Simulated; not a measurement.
Notes on NbGa3

```yaml
crystal:
  lattice:
    - [0.00000, 3.83020, 0.00000]
    - [3.83020, 0.00000, 0.00000]
    - [1.91510, 1.91510, -4.51741]
  atoms:
    - { symbol: Ga, position: [0.50000, 0.50000, 0.00000] }
    - { symbol: Nb, position: [0.00000, 0.00000, 0.00000] }
    - { symbol: Ga, position: [0.75000, 0.25000, 0.50000] }
    - { symbol: Ga, position: [0.25000, 0.75000, 0.50000] }
```

The numbers come from plane-wave PAW DFT: r2SCAN, no spin polarisation, 500 eV, 10×10×10 Γ-centred k points, fermi-dirac occupations (width 0.1 eV). Nothing was relaxed.

Question: Is it stable against the elements?

Answer: -0.33 eV an atom against the elements' usual phases (free molecules for gases, crystals otherwise, with no correction for O₂ or N₂), so it is bound against them; other compounds may still compete. Relaxing would lower it.

Question: What does the stress say?

Answer: The pressure is -6.4 GPa (compression positive), so with the atoms held at these fractions the cell would first shrink. The principal stresses -9.3, -5.0, -5.0 GPa differ, so its shape would change too.

Question: Describe some of the short contacts.

Answer: Ga–Nb at 2.71 Å: least valence density 0.31 e/Å³ and ELF 0.38 there. Ga–Ga at 2.71 Å: least valence density 0.26 e/Å³ and ELF 0.47 there. Both are smooth PAW fields, read partly inside the augmentation spheres.

Question: Metal or insulator?

Answer: It is a metal, with about 0.54 states/eV a cell as the mean within 0.25 eV of the Fermi level, mostly Nb d (80 %) and Ga p (15 %).

Question: Which element gives electrons and which takes them?

Answer: Bader charges in e: Nb +0.71, Ga -0.28 to -0.21. In the mean Nb gives up most and Ga takes most.

Origin: a known structure type with other elements, at an estimated volume, so it need not be a known compound.

The run behind this (4 atoms in its input) took 48 s (wall time) on one thread (processor not recorded). The program was a development build.
